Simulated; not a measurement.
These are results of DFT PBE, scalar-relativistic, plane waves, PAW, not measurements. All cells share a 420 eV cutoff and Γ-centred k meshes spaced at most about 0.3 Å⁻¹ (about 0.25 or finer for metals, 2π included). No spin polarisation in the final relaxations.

Each of these unrelaxed guesses is relaxed in cell and atoms within its symmetry. A guess keeps its type if space group and coordination stay and the shape of the cell changes little (axis ratios within about 15 %, angles within 6°); the volume may change.

1. Mg3GeN

```
CELL_PARAMETERS angstrom
4.17453 0.00000 0.00000
0.00000 4.17453 0.00000
0.00000 0.00000 4.17453
ATOMIC_POSITIONS crystal
Mg 0.50000 0.00000 0.00000
Mg 0.00000 0.50000 0.00000
Mg 0.00000 0.00000 0.50000
Ge 0.50000 0.50000 0.50000
N 0.00000 0.00000 0.00000
```

2. In2GaN3

```
CELL_PARAMETERS angstrom
-1.80873 1.80873 7.67380
1.80873 -1.80873 7.67380
1.80873 1.80873 -7.67380
ATOMIC_POSITIONS crystal
In 0.66667 0.66667 0.00000
In 0.33333 0.33333 0.00000
Ga 0.00000 0.00000 0.00000
N 0.75000 0.25000 0.50000
N 0.41667 0.91667 0.50000
N 0.08333 0.58333 0.50000
```

3. AlB2N3

```
CELL_PARAMETERS angstrom
3.07883 0.00000 0.00000
-1.53942 2.66635 0.00000
0.00000 0.00000 7.54157
ATOMIC_POSITIONS crystal
Al 0.00000 0.00000 0.00000
B 0.33333 0.66667 0.66667
B 0.66667 0.33333 0.33333
N 0.66667 0.33333 0.83333
N 0.33333 0.66667 0.16667
N 0.00000 0.00000 0.50000
```

4. ScTaO2

```
CELL_PARAMETERS angstrom
3.70501 0.00000 0.00000
-1.85250 3.20863 0.00000
0.00000 0.00000 5.17386
ATOMIC_POSITIONS crystal
Sc 0.00000 0.00000 0.00000
Ta 0.00000 0.00000 0.50000
O 0.33333 0.66667 0.53066
O 0.66667 0.33333 0.46934
```

Problem. Which keep their type?

Solution. Guesses 1, 2 and 3 keep their type.

```tsv
guess	kept	start group	end group	V start (Å³/atom)	V end	b/a and c/a, end over start	nearest neighbours start	nearest neighbours end
1	yes	Pm-3m	Pm-3m	14.5	15.6	1.00, 1.00	Ge 12, Mg 2, N 6	Ge 12, Mg 2, N 6
2	yes	I-4m2	I-4m2	16.7	14.5	1.00, 1.01	Ga 4, In 4, N 4	Ga 4, In 4, N 4
3	yes	P-3m1	P-3m1	10.3	6.4	1.00, 1.00	Al 6, B 6, N 6	Al 6, B 6, N 6
4	no	P-3m1	P-3m1	15.4	11.1	1.00, 1.52	O 6, Sc 2, Ta 6	O 6, Sc 6, Ta 6
```

Neighbours count within 15 % of an atom's shortest distance; end groups are read at 0.02 Å (0.05 Å in metals).

Spin–orbit coupling, which can matter for Ta, is left out. A magnetic state wasn't ruled out in cells without spin, among them Mg3GeN Pm-3m. Cells relaxed within their symmetry can be saddle points.

Cost: 4 of the runs behind this (PBE cell relaxation; inputs of 4 to 6 atoms) took 13 s to 4.3 min of wall time each, on one thread of Arm Neoverse V1 or Arm Neoverse V2. Launch command: `dft run input.yaml --threads 1 --pin off --max-ram 2560MiB --backend cpu --events-out ev --progress --plain --runs-dir out`. The hosts were shared, so the times are rough. The program was a development build.
